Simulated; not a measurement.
Method: DFT PBE, scalar-relativistic, plane waves, PAW. Settings: cutoff 420 eV, Γ-centred meshes spaced at most about 0.3 Å⁻¹, and about 0.25 Å⁻¹ or finer for metals (2π included), Gaussian smearing. Collinear spin in cells that started with moments and kept them past the coarse steps, no spin elsewhere.

Temperature and zero-point effects are left out.

Two relaxed structures of GdTiF₂:

1. (site moments Gd -6.9; Ti 0.6 μB)

```
CELL_PARAMETERS angstrom
3.72082 0.00000 0.00000
0.00000 3.72082 0.00000
0.00000 0.00000 5.20964
ATOMIC_POSITIONS crystal
Gd 0.50000 0.50000 0.00000
Ti 0.00000 0.00000 0.50000
F 0.50000 0.00000 0.65667
F 0.00000 0.50000 0.34333
```

2. (site moments Gd -7.4; Ti -0.7 μB)

```
CELL_PARAMETERS angstrom
3.75423 0.00000 0.00000
-1.87712 3.25126 0.00000
0.00000 0.00000 6.62943
ATOMIC_POSITIONS crystal
Gd 0.00000 0.00000 0.00000
Ti 0.00000 0.00000 0.50000
F 0.66667 0.33333 0.50000
F 0.33333 0.66667 0.50000
```

Task: Which is lower in energy, and by how much?

Result: Cell 1 is lower, by 0.42 eV/atom. Cell 1 has Gd and Ti ordered on zinc blende sites, space group P-4m2 (No. 115), 18.0 Å³/atom and no gap on its mesh; cell 2 has space group P6/mmm (No. 191), 20.2 Å³/atom and no gap. Counting F atoms around Gd and Ti (those within 1.25 times the shortest such distance or 1.15 times the sum of covalent radii, 1.27 where that leaves under three; the shortest distance is added where it exceeds 1.18 times the sum of covalent radii), cell 1 has Gd 4, Ti 4 and cell 2 has Gd 12 from 4.0 Å, Ti 6. Their magnetic states differ too, which can make part of the margin. The denser one is the lower, and pressure would at first widen the difference. In cell 1, around Gd lie 4 F at 2.58 Å, 8 Ti at 3.70 Å and 4 Gd at 3.72 Å; Ti is surrounded by 4 F at 2.03 Å, 8 Gd at 3.70 Å and 4 Ti at 3.72 Å; F has 2 Ti at 2.03 Å and 2 Gd at 2.58 Å. In cell 2, Gd is surrounded by 2 Ti at 3.31 Å and 6 Gd at 3.75 Å; around Ti lie 6 F at 2.17 Å and 2 Gd at 3.31 Å; F is surrounded by 3 F at 2.17 Å and 3 Ti at 2.17 Å. Both come from invented guesses.

In such compounds of Gd and Ti a zero gap at this level may well be an artefact, since no Hubbard U is applied. The magnetic state reached may not be the lowest. Cells relaxed within their symmetry can be saddle points. Some structure types and database cells were kept out of the candidates from the start, so a known form may be missing.

Cost: of two of the runs behind this (PBE cell relaxation; inputs of 4 atoms), the shorter needed 6.9 min of wall time and the longer 29 min, on one thread of Intel Xeon at 2.5 GHz (Skylake/Cascade Lake). Launch command: `dft run input.yaml --threads 1 --pin off --max-ram 2560MiB --backend cpu --events-out ev --progress --plain --runs-dir out`. The hosts were shared with other jobs. The program was a development build.
